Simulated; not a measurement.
Relaxed sheet of GaAs (a trial structure of the honeycomb type), cell area A = 14.021 Å²:

```xyz
2
Lattice="4.0237 0.0000 0.0000 -2.0119 3.4846 0.0000 0.0000 0.0000 28.0000" Properties=species:S:1:pos:R:3 pbc="T T F"
Ga    0.0000    2.3231   14.2937
As    2.0119    1.1615   13.7063
```

These are results of DFT PBE+D3(BJ), scalar-relativistic, plane waves, PAW, not measurements. Plane waves to 420 eV, a k mesh through Γ of 9×9×1 on the computed 2-atom cell and Gaussian smearing (0.02 eV); no spin polarisation. No periodic images along c.

Under biaxial strain, atoms relaxed, stress positive in compression; ΔE is the free energy at this smearing, of which the stress is the derivative:

```csv
strain (%),σxx (N/m),σyy (N/m),ΔE (meV/cell),thickness (Å)
-2,1.457,1.457,24.64,0.638
+2,-1.248,-1.248,22.82,0.550
```

Task: Which in-plane elastic constants follow from the stresses?

Result: With εxx = εyy = ε the tension along x is (C11 + C12)ε. The central difference gives C11 + C12 = (1.457 − (-1.248))/0.04 = 67.6 N/m and C22 + C12 = 67.6 N/m. The layer modulus for a change of area, (C11 + C22 + 2C12)/4, is 33.8 N/m.

Task: Do the energies agree?

Result: The second difference [ΔE(−ε) + ΔE(+ε)]/(A·ε²) = (24.64 + 22.82) meV/(14.021 Å² × 0.0004) × 16.02 N/m per eV/Å² = 135.6 N/m should equal C11 + C22 + 2C12 = 135.2 N/m; they differ by 0.2 %, so the two routes agree. The stress in compression and in tension differ in size because of the third-order constants.

Task: The unstrained thickness between the outer atoms is 0.587 Å. How does it respond?

Result: d ln t/dε = (0.550 − 0.638)/(0.587 × 0.04) = -3.75: the sheet thins as it is stretched, as its bonds turn towards the plane.

Task: The gap on the k mesh is 1.605 eV at −2 %, 1.232 eV unstrained and 0.760 eV at +2 %. What is its slope?

Result: On the stretched side -236 meV a percent, on the compressed side -186 meV a percent.

The sheet resists equal biaxial strain with a layer modulus of 33.8 N/m, and its buckling helps keep it soft. Weak π overlap between these large atoms, together with the preference of As for a pyramidal, lone-pair-like arrangement, favours a geometry between sp² and sp³. Stretching flattens it, but the relaxed geometry implies that the Ga–As bonds also lengthen, so rotation takes up only part of the strain.

The gap falls from 1.605 to 0.760 eV across the strain range. This suggests a conduction-band edge with antibonding cation–anion s character, which drops as the bonds lengthen, as at the zone centre of bulk GaAs. The steeper slope in tension may reflect nonlinear orbital mixing or a change of band edge; the gaps alone can't distinguish these. Equal biaxial strain fixes only the sum C11 + C12, so neither the Young's modulus nor resistance to in-plane shear follows, and a positive layer modulus doesn't establish that the free-standing sheet is stable.

Wall time of the runs with 2 atoms in the input, where recorded: PBE+D3(BJ) relaxation (5 runs), 20 to 24 s each on one thread (processor not recorded); PBE+D3(BJ) cell relaxation, 72 s on one thread of AMD EPYC 7R43 (Zen 3). Launch command of the longest: `dft run input.yaml --threads 1 --pin off --max-ram 2560MiB --backend cpu --events-out ev --progress --plain --runs-dir out`. This isn't a like-for-like benchmark. Some hosts were shared, so the times are rough. The program was a development build.
